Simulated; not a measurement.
Tubes are rolled from the relaxed BAs monolayer (P-6m2, bond 1.95 Å, gap on the mesh 0.76 eV), with B inside where it is buckled; atoms and period are relaxed, and energies count from the flat sheet.

Method: DFT PBE, scalar-relativistic, plane waves, PAW.

Cutoff 420 eV, Gaussian smearing of 0.05 eV, energies at zero smearing, symmetry of each start kept, no spin polarisation.

| start | atoms | k mesh | excess energy (meV/atom) | period (Å) | mean diameter (Å) | gap on the mesh (eV) |
| --- | --- | --- | --- | --- | --- | --- |
| (4,0) | 16 | 1×1×8 | 190.1 | 5.737 | 4.54 | 0.05 |
| (5,0) | 20 | 1×1×8 | 124.6 | 5.794 | 5.56 | 0.24 |

Gaps under about 0.2 eV rest on few k points and may close between them.

Time and hardware: 3 timed runs behind this (PBE cell relaxation) took 3.5 s to 3.9 min of wall time each, on 4 threads of Arm Neoverse V1 or Intel Xeon 6975P-C (Granite Rapids). Shared hosts; development build.
